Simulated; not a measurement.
Elements on the sites of an ideal fcc lattice, at a guessed lattice constant:

```yaml
crystal:
  lattice:
    - [-5.56628, 3.71085, 1.85543]
    - [5.56628, 3.71085, -1.85543]
    - [-1.85543, -3.71085, -5.56628]
  atoms:
    - { symbol: Co, position: [0.20000, 0.40000, 0.60000] }
    - { symbol: Co, position: [0.65000, 0.55000, 0.70000] }
    - { symbol: Co, position: [0.70000, 0.90000, 0.60000] }
    - { symbol: Co, position: [0.45000, 0.15000, 0.10000] }
    - { symbol: Co, position: [0.50000, 0.50000, 0.00000] }
    - { symbol: Ni, position: [0.10000, 0.70000, 0.80000] }
    - { symbol: Ni, position: [0.15000, 0.05000, 0.70000] }
    - { symbol: Ni, position: [0.60000, 0.20000, 0.80000] }
    - { symbol: Ni, position: [0.85000, 0.95000, 0.30000] }
    - { symbol: Ni, position: [0.90000, 0.30000, 0.20000] }
    - { symbol: Rh, position: [0.25000, 0.75000, 0.50000] }
    - { symbol: Rh, position: [0.30000, 0.10000, 0.40000] }
    - { symbol: Rh, position: [0.40000, 0.80000, 0.20000] }
    - { symbol: Rh, position: [0.00000, 0.00000, 0.00000] }
    - { symbol: Rh, position: [0.80000, 0.60000, 0.40000] }
    - { symbol: Pd, position: [0.05000, 0.35000, 0.90000] }
    - { symbol: Pd, position: [0.55000, 0.85000, 0.90000] }
    - { symbol: Pd, position: [0.35000, 0.45000, 0.30000] }
    - { symbol: Pd, position: [0.75000, 0.25000, 0.50000] }
    - { symbol: Pd, position: [0.95000, 0.65000, 0.10000] }
```

Cell and atoms were relaxed without symmetry on coarser meshes and computed once more. Method: DFT PBE, scalar-relativistic, plane waves, PAW.

Settings: cutoff 420 eV, Γ-centred mesh 4×5×5 on the computed 20-atom cell, Gaussian smearing of 0.10 eV; collinear spin from starting moments 2.21 2.19 2.2 2.19 2.21 0.92 0.96 0.95 0.85 0.89 0.77 0.78 0.78 0.84 0.85 0.35 0.39 0.37 0.38 0.36 μB.

The relaxation ran on 3×3×2 (shifted) k points with a smearing of 0.1 eV, from sites shaken by 0.02 Å.

Problem. What does the relaxation give?

Solution. A volume of 13.05 Å³/atom and no gap on the mesh. The atoms leave their sites by 0.06 Å (root mean square) and 0.09 Å at most, and the cell stretches by up to 0.5 % at fixed volume. One magnetic start was tried.

```xyz
20
Lattice="-5.6027 3.7500 1.8560 5.6070 3.7574 -1.8579 -1.8743 -3.7534 -5.5814" Properties=species:S:1:pos:R:3 pbc="T T T"
Co   -0.0638   -0.0011   -3.7324
Co   -1.8611    1.8348   -3.7199
Co   -0.0381    3.7656   -3.6879
Co   -1.8282    1.9218    0.0256
Co   -1.8617   -0.0166   -5.5172
Ni    1.8816    0.0398   -5.5932
Ni   -1.8879   -1.8556   -3.7550
Ni   -3.6858   -0.0576   -3.7503
Ni   -0.0084    5.6474   -1.8921
Ni   -3.7500    3.7260   -0.0199
Rh    1.8767    1.8495   -3.7611
Rh   -1.8474   -0.0322   -1.9276
Rh    1.8409    3.7921   -1.8698
Rh    3.6968    0.0139   -7.3635
Rh   -1.8142    3.7763   -1.9145
Pd   -0.0101   -1.8820   -5.5307
Pd   -0.0107    1.9016   -5.5781
Pd   -0.0098    1.8645   -1.8956
Pd   -3.7238    1.9177   -1.8499
Pd   -1.8214    5.5711    0.0401
```

The final mesh leaves forces up to 0.06 eV/Å and stresses up to 0.4 GPa: the relaxation ran on a coarser mesh, so the cell's shape, its bonds and its energy belong partly to that mesh.

The k mesh is coarse.

Cost: 2 runs of about 92 core-minutes in all (earlier runs that led there not counted), on Arm Neoverse V1 (shared hosts).